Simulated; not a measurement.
Method: DFT PBE, scalar-relativistic, plane waves, PAW. All cells share a 420 eV cutoff and Γ-centred k meshes spaced at most about 0.3 Å⁻¹ (about 0.25 or finer for metals, 2π included). No spin polarisation in the final relaxations.

Each of these unrelaxed guesses is relaxed in cell and atoms within its symmetry. A guess keeps its type if space group and coordination stay and the shape of the cell changes little (axis ratios within about 15 %, angles within 6°); the volume may change.

1. NbPdSe4

```
CELL_PARAMETERS angstrom
4.04824 0.00000 0.00000
-2.02412 3.50588 0.00000
0.00000 0.00000 8.41549
ATOMIC_POSITIONS crystal
Nb 0.00000 0.00000 0.00000
Pd 0.00000 0.00000 0.50000
Se 0.33333 0.66667 0.74327
Se 0.33333 0.66667 0.25673
Se 0.66667 0.33333 0.74327
Se 0.66667 0.33333 0.25673
```

2. BeZn3Se4

```
CELL_PARAMETERS angstrom
3.87242 0.00000 0.00000
0.00000 7.74485 0.00000
0.00000 0.00000 5.47644
ATOMIC_POSITIONS crystal
Be 0.50000 0.00000 0.50000
Zn 0.00000 0.75000 0.00000
Zn 0.00000 0.25000 0.00000
Zn 0.50000 0.50000 0.50000
Se 0.50000 0.75000 0.75000
Se 0.00000 0.00000 0.25000
Se 0.50000 0.25000 0.75000
Se 0.00000 0.50000 0.25000
```

3. Ti2SeS (collinear spin from parallel moments)

```
CELL_PARAMETERS angstrom
4.18721 0.00000 0.00000
-2.09360 3.62623 0.00000
0.00000 0.00000 5.27703
ATOMIC_POSITIONS crystal
Ti 0.33333 0.66667 0.00000
Ti 0.66667 0.33333 0.00000
Se 0.00000 0.00000 0.00000
S 0.00000 0.00000 0.50000
```

4. Ru2Pt

```
CELL_PARAMETERS angstrom
-1.90515 1.90515 2.38883
1.90515 -1.90515 2.38883
1.90515 1.90515 -2.38883
ATOMIC_POSITIONS crystal
Ru 0.75000 0.25000 0.50000
Ru 0.25000 0.75000 0.50000
Pt 0.00000 0.00000 0.00000
```

5. Be2Cd2O

```
CELL_PARAMETERS angstrom
-1.94934 1.94934 4.76708
1.94934 -1.94934 4.76708
1.94934 1.94934 -4.76708
ATOMIC_POSITIONS crystal
Be 0.38734 0.38734 0.00000
Be 0.61266 0.61266 0.00000
Cd 0.75000 0.25000 0.50000
Cd 0.25000 0.75000 0.50000
O 0.00000 0.00000 0.00000
```

Problem. Which keep their type?

Solution. Guesses 2, 3 and 4 keep their type.

```csv
guess,kept,start group,end group,V start (Å³/atom),V end,"b/a and c/a, end over start",nearest neighbours start,nearest neighbours end
1,no,P6/mmm,P6/mmm,19.9,19.2,"1.00, 0.60","Nb 12, Pd 12, Se 3","Nb 14, Pd 14, Se 4"
2,yes,Pmm2,Pmm2,20.5,21.9,"1.00, 1.01","Be 4, Se 4, Zn 4","Be 4, Se 4, Zn 4"
3,yes,P6/mmm,P6/mmm,20.0,23.1,"1.00, 0.91","S 2, Se 8, Ti 6","S 2, Se 8, Ti 6"
4,yes,I4/mmm,I4/mmm,11.6,17.3,"1.00, 1.00","Pt 8, Ru 6","Pt 8, Ru 6"
5,no,I4/mmm,I4/mmm,14.5,21.7,"1.00, 0.83","Be 5, Cd 4, O 16","Be 1, Cd 4, O 2"
```

Neighbours count within 15 % of an atom's shortest distance; end groups are read at 0.02 Å (0.05 Å in metals).

These runs have no spin–orbit coupling, which can matter for Pt. In NbPdSe4 P6/mmm an odd number of electrons in the primitive cell allows no gap without spin; a larger cell or a magnetic state could open one. A magnetic state wasn't ruled out in cells without spin, among them Be2Cd2O I4/mmm. Cells relaxed within their symmetry can be saddle points.

Timing: 5 of the runs behind this (PBE cell relaxation; inputs of 3 to 8 atoms) took 21 s to 5.9 min of wall time each (median 1.8 min), on one thread of various AMD EPYC and Intel Xeon processors. Launch command: `dft run input.yaml --threads 1 --pin off --max-ram 2560MiB --backend cpu --events-out ev --progress --plain --runs-dir out`. The hosts were shared, and the program was a development build.
